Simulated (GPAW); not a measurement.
# B (Pmmn) in GPAW: notebook, part 2 of 2

GPAW 26.7.0. Earlier steps stand in the parts before.

## (4) Relaxation of cell and atoms, LDA, target pressure 5 GPa, at which the enthalpy is minimised

run.py

```python
from ase import Atoms
from ase.filters import FrechetCellFilter
from ase.io import write
from ase.optimize import BFGS
from ase.units import GPa
from gpaw import GPAW, PW

atoms = Atoms(['B', 'B'],
              cell=[[1.62456, 0.0, 0.0],
                    [0.0, 2.86615, 0.0],
                    [0.0, 0.0, 3.9144]],
              scaled_positions=[[0.0, 0.5, 0.60926],
                                [0.5, 0.0, 0.39074]],
              pbc=True)

calc = GPAW(mode=PW(800),
            xc='LDA',
            kpts={'size': (16, 9, 7), 'gamma': True},
            occupations={'name': 'fermi-dirac', 'width': 0.05},
            nbands=10,
            convergence={'density': 1e-05, 'forces': 0.0001},
            maxiter=150,
            txt='gpaw.txt')
atoms.calc = calc
opt = BFGS(FrechetCellFilter(atoms, scalar_pressure=5 * GPa), trajectory='relax.traj', logfile='-')
done = opt.run(fmax=0.02, steps=60)
calc.write('gs.gpw')
write('result.traj', atoms)
print('Converged:', done)
print('Cell:', atoms.cell.cellpar().round(4))
print('Volume:', round(atoms.get_volume(), 4))
print(atoms.get_scaled_positions().round(5))
```

Potentials or basis: the program's PAW data sets (release 1.2.1) made for this functional, pw.

On the command line:

```console
$ OMP_NUM_THREADS=1 python run.py
```

gpaw.txt:

```text
__  _  _
 | _ |_)|_||  |
 |__||  | ||/\| - 26.7.0

Input parameters:
  mode=PW(ecut=800.0),
  convergence={'density': 1e-05, 'forces': 0.0001},
  kpts=MonkhorstPack(size=(16, 9, 7), gamma=True),
  maxiter=150,
  nbands=10,
  occupations=Occupations(name='fermi-dirac', width=0.05),
  xc=XC(name='LDA')

Diagonalizing LCAO Hamiltonian
Converting LCAO to pw mode
   .---.
  /|   |
 * |   |
 |B|   |
 | |   |
 | B---.
 |/   /
 *---*

Atoms  # Å, Bohr magnetons
|   | symbol |        x |        y |        z |    initial magnetic moments |
|---|--------|----------|----------|----------|-----------------------------|
| 0 |      B | 0.000000 | 1.433075 | 2.384887 | ( 0.0000,  0.0000,  0.0000) |
| 1 |      B | 0.812280 | 0.000000 | 1.529513 | ( 0.0000,  0.0000,  0.0000) |
[... 1775 lines left out ...]
|      yes | -0.000000 | 2.798499 |  0.000000 | 2.798499 | 90.000000 |
|      yes |  0.000000 | 0.000000 |  3.407052 | 3.407052 | 90.000000 |

Number of symmetries: 4
Symmetry operations  # r_c * U_cc + t_c -> r_c
|   | kind |            matrix            |
|---|------|------------------------------|
| 0 |  E   |  1, 0, 0,  0, 1, 0,  0, 0, 1 |
| 1 |  σ   |  1, 0, 0,  0,-1, 0,  0, 0, 1 |
| 2 |  σ   | -1, 0, 0,  0, 1, 0,  0, 0, 1 |
| 3 |  C2  | -1, 0, 0,  0,-1, 0,  0, 0, 1 |
[... 367 lines left out ...]
Atoms  # Å, Bohr magnetons
|   | symbol |        x |        y |        z |    initial magnetic moments |
|---|--------|----------|----------|----------|-----------------------------|
| 0 |      B | 0.000000 | 1.397522 | 2.114466 | ( 0.0000,  0.0000,  0.0000) |
| 1 |      B | 0.804211 | 0.000000 | 1.295847 | ( 0.0000,  0.0000,  0.0000) |

Unit cell  # Å
| periodic |         x |        y |        z |  lengths |    angles |
|----------|-----------|----------|----------|----------|-----------|
|      yes |  1.608422 | 0.000000 | 0.000000 | 1.608422 | 90.000000 |
|      yes | -0.000000 | 2.795044 | 0.000000 | 2.795044 | 90.000000 |
|      yes |  0.000000 | 0.000000 | 3.410312 | 3.410312 | 90.000000 |

Number of symmetries: 4
Symmetry operations  # r_c * U_cc + t_c -> r_c
|   | kind |            matrix            |
|---|------|------------------------------|
| 0 |  E   |  1, 0, 0,  0, 1, 0,  0, 0, 1 |
| 1 |  σ   |  1, 0, 0,  0,-1, 0,  0, 0, 1 |
| 2 |  σ   | -1, 0, 0,  0, 1, 0,  0, 0, 1 |
| 3 |  C2  | -1, 0, 0,  0,-1, 0,  0, 0, 1 |
[... 162 lines left out ...]
Forces  # eV/Ang
|       x |        y |        z |
|---------|----------|----------|
| 0.00000 |  0.00000 |  0.02287 |  # B    0
| 0.00000 | -0.00000 | -0.02287 |  # B    1

# Writing to gs.gpw (mode='')
```

stdout:

```text
Step          Energy          fmax
BFGS:    0      -13.334307        0.758435
BFGS:    1      -13.351083        0.561336
BFGS:    2      -13.373830        0.437069
BFGS:    3      -13.379160        0.424371
BFGS:    4      -13.408344        0.513822
BFGS:    5      -13.415760        0.457931
BFGS:    6      -13.432570        0.499793
BFGS:    7      -13.438967        0.395994
BFGS:    8      -13.442588        0.076699
BFGS:    9      -13.442652        0.038089
BFGS:   10      -13.442700        0.022992
BFGS:   11      -13.442713        0.019921
Converged: True
Cell: [ 1.6084  2.795   3.4103 90.     90.     90.    ]
Volume: 15.3314
[[0.      0.5     0.62002]
 [0.5     0.      0.37998]]
```

What came out:

| Property | Result |
| --- | --- |
| Free energy | -13.9212 eV |
| Relaxed volume | 7.67 Å³/atom |
| Relaxed cell | a = 1.608 Å, b = 2.795 Å, c = 3.410 Å, α = 90.00°, β = 90.00°, γ = 90.00° |
| Space group after relaxing (to 0.05 Å) | Pmmn (No. 59) |
| Energy change on relaxing (the enthalpy is what falls) | -9.2 meV/atom |
| Ionic steps | 12 |
| Pressure after relaxing | 5.1 GPa |
| Largest force after relaxing | 0.023 eV/Å |
| Band gap on the k mesh | none (metal or under the smearing width) |

Forces in eV/Å, atoms in the order of the input:
```
B    0.000  0.000  0.023
B    0.000  0.000 -0.023
```

Step by step:
| step | energy change (eV) | largest force (eV/Å) | pressure (GPa) | volume (Å³) |
| --- | --- | --- | --- | --- |
| 1 | 0.0000 | 0.2278 | -6.50 | 18.23 |
| 2 | -0.0090 | 0.1566 | -3.69 | 17.97 |
| 3 | -0.0086 | 0.0964 | 4.50 | 17.22 |
| 4 | -0.0093 | 0.1366 | 5.17 | 17.08 |
| 5 | -0.0078 | 0.3544 | 6.98 | 16.09 |
| 6 | -0.0122 | 0.2969 | 5.53 | 16.00 |
| 7 | -0.0187 | 0.1110 | 2.34 | 15.67 |
| 8 | -0.0206 | 0.0559 | 2.45 | 15.53 |
| 9 | -0.0201 | 0.0098 | 4.07 | 15.39 |
| 10 | -0.0188 | 0.0242 | 4.73 | 15.34 |
| 11 | -0.0187 | 0.0264 | 5.02 | 15.34 |
| 12 | -0.0184 | 0.0229 | 5.12 | 15.33 |

Final structure:
```cif
data_structure
_symmetry_space_group_name_H-M 'P 1'
_symmetry_Int_Tables_number 1
_cell_length_a 1.6084
_cell_length_b 2.7950
_cell_length_c 3.4103
_cell_angle_alpha 90.000
_cell_angle_beta 90.000
_cell_angle_gamma 90.000
_cell_volume 15.33
loop_
_atom_site_label
_atom_site_type_symbol
_atom_site_fract_x
_atom_site_fract_y
_atom_site_fract_z
_atom_site_occupancy
B1 B 0.00000 0.50000 0.62002 1
B2 B 0.50000 0.00000 0.37998 1
```

Levels at points of the mesh, in eV from the Fermi level:
```tsv
k point	band 1	band 2	band 3	band 4	band 5	band 6
(0.00, 0.00, 0.00)	-16.67	-5.61	-4.87	-2.81	3.40	9.48
(0.50, 0.00, 0.00)	-7.45	-7.45	6.94	6.94	7.42	7.42
```

Caveat: the real-space grid changes only in steps as the cell moves; the volume moved by over 15 % at a fixed basis, so the end points are rough.

## (5) Relaxation of cell and atoms, LDA, target pressure 10 GPa, at which the enthalpy is minimised

run.py

```python
from ase.filters import FrechetCellFilter
from ase.io import read, write
from ase.optimize import BFGS
from ase.units import GPa
from gpaw import GPAW, PW

atoms = read('B.xyz')

calc = GPAW(mode=PW(800),
            xc='LDA',
            kpts={'size': (16, 9, 7), 'gamma': True},
            occupations={'name': 'fermi-dirac', 'width': 0.05},
            nbands=10,
            convergence={'density': 1e-05, 'forces': 0.0001},
            maxiter=150,
            txt='gpaw.txt')
atoms.calc = calc
opt = BFGS(FrechetCellFilter(atoms, scalar_pressure=10 * GPa), trajectory='relax.traj', logfile='-')
done = opt.run(fmax=0.02, steps=60)
calc.write('gs.gpw')
write('result.traj', atoms)
print('Converged:', done)
print('Cell:', atoms.cell.cellpar().round(4))
print('Volume:', round(atoms.get_volume(), 4))
print(atoms.get_scaled_positions().round(5))
```

B.xyz

```xyz
2
Lattice="1.6245600000 0.0000000000 0.0000000000 0.0000000000 2.8661500000 0.0000000000 0.0000000000 0.0000000000 3.9144000000" Properties=species:S:1:pos:R:3 pbc="T T T"
B      0.0000000000      1.4330750000      2.3848873440
B      0.8122800000      0.0000000000      1.5295126560
```

Potentials or basis: the program's PAW data sets (release 1.2.1) made for this functional, pw.

On the command line:

```console
$ OMP_NUM_THREADS=1 python run.py
```

gpaw.txt:

```text
__  _  _
 | _ |_)|_||  |
 |__||  | ||/\| - 26.7.0

Input parameters:
  mode=PW(ecut=800.0),
  convergence={'density': 1e-05, 'forces': 0.0001},
  kpts=MonkhorstPack(size=(16, 9, 7), gamma=True),
  maxiter=150,
  nbands=10,
  occupations=Occupations(name='fermi-dirac', width=0.05),
  xc=XC(name='LDA')

Diagonalizing LCAO Hamiltonian
Converting LCAO to pw mode
   .---.
  /|   |
 * |   |
 |B|   |
 | |   |
 | B---.
 |/   /
 *---*
[... 2164 lines left out ...]
| 1 |      B |  0.800751 | 0.000000 | 1.235629 | ( 0.0000,  0.0000,  0.0000) |

Unit cell  # Å
| periodic |         x |        y |        z |  lengths |    angles |
|----------|-----------|----------|----------|----------|-----------|
|      yes |  1.601502 | 0.000000 | 0.000000 | 1.601502 | 90.000000 |
|      yes | -0.000000 | 2.766878 | 0.000000 | 2.766878 | 90.000000 |
|      yes | -0.000000 | 0.000000 | 3.294678 | 3.294678 | 90.000000 |

Number of symmetries: 4
Symmetry operations  # r_c * U_cc + t_c -> r_c
|   | kind |            matrix            |
|---|------|------------------------------|
| 0 |  E   |  1, 0, 0,  0, 1, 0,  0, 0, 1 |
| 1 |  σ   |  1, 0, 0,  0,-1, 0,  0, 0, 1 |
| 2 |  σ   | -1, 0, 0,  0, 1, 0,  0, 0, 1 |
| 3 |  C2  | -1, 0, 0,  0,-1, 0,  0, 0, 1 |
[... 564 lines left out ...]
Atoms  # Å, Bohr magnetons
|   | symbol |         x |        y |        z |    initial magnetic moments |
|---|--------|-----------|----------|----------|-----------------------------|
| 0 |      B | -0.000000 | 1.381591 | 2.066203 | ( 0.0000,  0.0000,  0.0000) |
| 1 |      B |  0.801145 | 0.000000 | 1.229800 | ( 0.0000,  0.0000,  0.0000) |

Unit cell  # Å
| periodic |         x |        y |         z |  lengths |    angles |
|----------|-----------|----------|-----------|----------|-----------|
|      yes |  1.602290 | 0.000000 | -0.000000 | 1.602290 | 90.000000 |
|      yes | -0.000000 | 2.763183 |  0.000000 | 2.763183 | 90.000000 |
|      yes | -0.000000 | 0.000000 |  3.296003 | 3.296003 | 90.000000 |

Number of symmetries: 4
Symmetry operations  # r_c * U_cc + t_c -> r_c
|   | kind |            matrix            |
|---|------|------------------------------|
| 0 |  E   |  1, 0, 0,  0, 1, 0,  0, 0, 1 |
| 1 |  σ   |  1, 0, 0,  0,-1, 0,  0, 0, 1 |
| 2 |  σ   | -1, 0, 0,  0, 1, 0,  0, 0, 1 |
| 3 |  C2  | -1, 0, 0,  0,-1, 0,  0, 0, 1 |
[... 162 lines left out ...]
Forces  # eV/Ang
|       x |       y |        z |
|---------|---------|----------|
| 0.00000 | 0.00000 | -0.00018 |  # B    0
| 0.00000 | 0.00000 |  0.00018 |  # B    1

# Writing to gs.gpw (mode='')
```

stdout:

```text
Step          Energy          fmax
BFGS:    0      -12.765507        1.042835
BFGS:    1      -12.798931        0.826748
BFGS:    2      -12.847131        0.639418
BFGS:    3      -12.859460        0.651043
BFGS:    4      -12.918042        1.055627
BFGS:    5      -12.936001        0.635038
BFGS:    6      -12.954544        0.417220
BFGS:    7      -12.969446        0.369723
BFGS:    8      -12.973365        0.130108
BFGS:    9      -12.973722        0.075833
BFGS:   10      -12.973903        0.056487
BFGS:   11      -12.974094        0.054081
BFGS:   12      -12.974332        0.052032
BFGS:   13      -12.974446        0.021597
BFGS:   14      -12.974486        0.002682
Converged: True
Cell: [ 1.6023  2.7632  3.296  90.     90.     90.    ]
Volume: 14.5928
[[0.      0.5     0.62688]
 [0.5     0.      0.37312]]
```

Results:

| Quantity | Value |
| --- | --- |
| Free energy | -13.8853 eV |
| Relaxed volume | 7.30 Å³/atom |
| Relaxed cell | a = 1.602 Å, b = 2.763 Å, c = 3.296 Å, α = 90.00°, β = 90.00°, γ = 90.00° |
| Space group after relaxing (to 0.05 Å) | Pmmn (No. 59) |
| Energy change on relaxing (the enthalpy is what falls) | +8.7 meV/atom |
| Ionic steps | 15 |
| Pressure after relaxing | 10.0 GPa |
| Band gap on the k mesh | none (metal or under the smearing width) |

The path:
| step | energy change (eV) | largest force (eV/Å) | pressure (GPa) | volume (Å³) |
| --- | --- | --- | --- | --- |
| 1 | 0.0000 | 0.2278 | -6.50 | 18.23 |
| 2 | -0.0109 | 0.1343 | -2.61 | 17.86 |
| 3 | 0.0091 | 0.1961 | 9.65 | 16.77 |
| 4 | 0.0106 | 0.2351 | 10.71 | 16.55 |
| 5 | 0.0603 | 0.4835 | 16.10 | 14.80 |
| 6 | 0.0196 | 0.3102 | 11.32 | 15.17 |
| 7 | -0.0003 | 0.1639 | 7.48 | 15.20 |
| 8 | -0.0015 | 0.0716 | 6.58 | 14.98 |
| 9 | 0.0095 | 0.0529 | 8.35 | 14.74 |
| 10 | 0.0138 | 0.0617 | 9.48 | 14.67 |
| 11 | 0.0162 | 0.0671 | 10.22 | 14.63 |
| 12 | 0.0175 | 0.0585 | 10.60 | 14.60 |
| 13 | 0.0184 | 0.0288 | 10.64 | 14.58 |
| 14 | 0.0180 | 0.0058 | 10.28 | 14.58 |
| 15 | 0.0175 | 0.0002 | 10.03 | 14.59 |

Final structure:
```
B
1.0
     1.60229    0.00000    0.00000
     0.00000    2.76318    0.00000
     0.00000    0.00000    3.29600
B
2
Direct
  0.00000 0.50000 0.62688
  0.50000 0.00000 0.37312
```

Caveat: the real-space grid changes only in steps as the cell moves; the volume moved by over 15 % at a fixed basis, so the end points are rough.

## (6) Summary

| cell | target pressure | gap on the mesh (eV) | pressure (GPa) | largest force (eV/Å) |
| --- | --- | --- | --- | --- |
| relaxed | - | none | -0.1 | 0.01 |
| relaxed to 2 GPa | 2 GPa | none | 2.1 | 0.01 |
| relaxed to 5 GPa | 5 GPa | none | 5.1 | 0.02 |
| relaxed to 10 GPa | 10 GPa | none | 10.0 | - |

Alike in all rows: task relaxation of cell and atoms; level LDA; potentials or basis the program's PAW data sets (release 1.2.1) made for this functional, pw; no spin polarisation; k mesh 16 × 9 × 7; cutoff (eV) 800; smearing fermi-dirac 0.05 eV.

Caveats: the real-space grid changes only in steps as the cell moves; the volume moved by over 15 % at a fixed basis, so the end points are rough (some runs).

Absolute energies hang on the potentials; compare differences alone.
